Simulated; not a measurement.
ScAlN2, ordered on the rocksalt lattice (P4/mmm) with 4 atoms a cell, relaxed with r2SCAN, was run under altered settings. All numbers are computed, without spin polarisation but where a row says otherwise.

```
CELL_PARAMETERS angstrom
3.04461 0.00000 0.00000
0.00000 3.04461 0.00000
0.00000 0.00000 4.31898
ATOMIC_POSITIONS crystal
Sc 0.00000 0.00000 0.00000
N 0.00000 0.00000 0.50000
Al 0.50000 0.50000 0.50000
N 0.50000 0.50000 0.00000
```

The base run's other keys:
```yaml
kpoints:
  mp_grid: { grid: [4, 4, 4] }
hamiltonian:
  xc: hse06
scf:
  occupations: { method: fixed }
  n_extra_bands: 5
```

It takes 16 iterations with 775 plane waves at 420 eV and 18 k points, and leaves a mean stress of -1.38 GPa. The gap over this mesh is 1.854 eV. It ran on 4 threads of Intel(R) Xeon(R) Platinum 8259CL CPU @ 2.50GHz (Skylake/Cascade Lake), on a shared host.

Outcomes, with energy and stress as changes against the base:
```tsv
setting	outcome	ΔF (meV/atom)	Δ mean stress (GPa)	gap on the mesh (eV)	iterations	wall time
PBE hybrid, exx coeff 0.1, unscreened	converged	–	+3.1	1.408	13	8.7 s
PBE hybrid, exx coeff 0.5, omega 0.1 1/Å	converged	–	-5.0	3.868	19	11 s
scf.exx.q_mesh: [3, 3, 3]	refused	–	–	–	–	0.54 s
scf.occupations: gaussian 0.5	converged	0.0	0.0	1.854	20	9.3 s
```
A dash marks a value that wasn't obtained or can't be compared. Stress is positive in compression. The base took 8.9 s.

- PBE hybrid, exx coeff 0.1, unscreened. That is 10 % exact exchange, at all ranges, against HSE06's 25 % screened at 0.208 1/Å. The mean stress moves by +3.1 GPa and the gap on the mesh by -0.447 eV (to 1.408). Totals of different functionals aren't comparable.
- PBE hybrid, exx coeff 0.5, omega 0.1 1/Å. That is 50 % exact exchange, screened with ω = 0.1 1/Å, against HSE06's 25 % screened at 0.208 1/Å. The mean stress moves by -5.0 GPa and the gap on the mesh by +2.014 eV (to 3.868). Totals of different functionals aren't comparable. The program warns that on this mesh the truncation of the exchange isn't bounded, so part of the change can be an error of the mesh.
- scf.exx.q_mesh: [3, 3, 3]. It is rejected at once. Error: invalid value for `scf.exx.q_mesh`: must divide elementwise kpoints.mp_grid.grid

Within 1 meV an atom, 0.1 GPa and 0.005 eV of the base stay: scf.occupations: gaussian 0.5.

The program warns that its thresholds are loose for a hybrid's stress.

The meshes of the hybrids are coarse, so their gaps aren't converged to the digits shown.
